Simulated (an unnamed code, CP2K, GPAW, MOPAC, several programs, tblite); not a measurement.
## Many methods on one cell: PbSnO₃ (cubic perovskite)

PbSnO₃ built on the cubic perovskite prototype, relaxed with r2SCAN in the unnamed code, was computed with several methods. The symmetry is Pm-3m (No. 221, cubic); conventional cell a = 4.076 Å, 13.54 Å³ an atom. Pb has 12 O at 2.88 Å; Sn has 6 O at 2.04 Å; O has 2 Sn at 2.04 Å and 4 Pb at 2.88 Å. The calculation is spin-unpolarised, and the structure need not be a phase that has been made.

```
Pb Sn O
1.0
     4.07556    0.00000    0.00000
     0.00000    4.07556    0.00000
     0.00000    0.00000    4.07556
Pb Sn O
1 1 3
Direct
  0.00000 0.00000 0.00000
  0.50000 0.50000 0.50000
  0.50000 0.50000 0.00000
  0.50000 0.00000 0.50000
  0.00000 0.50000 0.50000
```

Gaps and times are for a single point on this cell; volume and bulk modulus come from each method's own relaxation or energy curve at fixed shape. Times are rough, from shared hosts (Arm Neoverse V2), and each method has its own mesh and cell size. A dagger marks a closed or tiny gap in a crystal that DFT finds insulating: a failure of the method or a wrong SCF state. PM7 (MOPAC) and PM6 (MOPAC): levels, charges or heat of formation failed a check of plausibility, so no values are given. A star marks a curve whose lowest point is an end point. PM6 (MOPAC), PM7 (MOPAC), GFN1-xTB (tblite), GFN2-xTB (tblite) treat a cluster of cells at its zone centre, which samples few k points: where these miss a band edge, the gap comes out too large for that reason alone. Gaps from k meshes are read at a limited set of points (mesh, symmetry points, PBE's band edges), so each method's own least gap may be somewhat smaller. xTB and the PM methods were fitted mostly to molecules, and can miss a solid's gap by electronvolts. Minimal bases can be far off for gaps. GLLB-SC's gap includes the derivative discontinuity. d marks a direct gap, i an indirect one (no mark: not told apart), a dash a value that wasn't computed or didn't pass its checks.

```
                          method              kind  gap (eV)  own volume (Å³/atom)  bulk modulus (GPa)  atoms computed  processor time
light PBE (260 eV, its own mesh)  light plane-wave    1.26 i                     –                   –               5             1 s
               GFN1-xTB (tblite)     tight binding     0.00†                 12.40                 158              40               –
                     PM7 (MOPAC)    semi-empirical         –                     –                   –              40               –
                     PM6 (MOPAC)    semi-empirical         –                     –                   –              40               –
                             PBE         semilocal    1.48 i                 14.02                 146               5           3.4 s
               GFN2-xTB (tblite)     tight binding     0.00†                     –                   –              40               –
                          r2SCAN         semilocal    2.22 i                 13.54                 171               5           7.7 s
                  PBE/SZV (CP2K)       small basis    0.55 i                15.07*                   –               5               –
                  GLLB-SC (GPAW)   model potential      3.34                     –                   –               5               –
                 PBE/DZVP (CP2K)       small basis    1.21 i                 14.27                 130               5               –
```

Against r2SCAN (2.22 eV) and with closed or daggered gaps left aside, the nearest gap at the points sampled is that of PBE (-0.74 eV) and the farthest that of PBE/SZV (CP2K) (-1.67 eV). r2SCAN is only a yardstick of convenience: semilocal gaps usually lie below measured ones, which GLLB-SC and hybrids aim to mend.

Volumes against r2SCAN's: GFN1-xTB (tblite) -8.4 %, PBE +3.5 %, PBE/DZVP (CP2K) +5.4 %.

Spin-orbit coupling is left out; in compounds of Pb, Bi, Tl or Hg it can lower a gap by up to about 1 eV, split its edges or invert the bands.
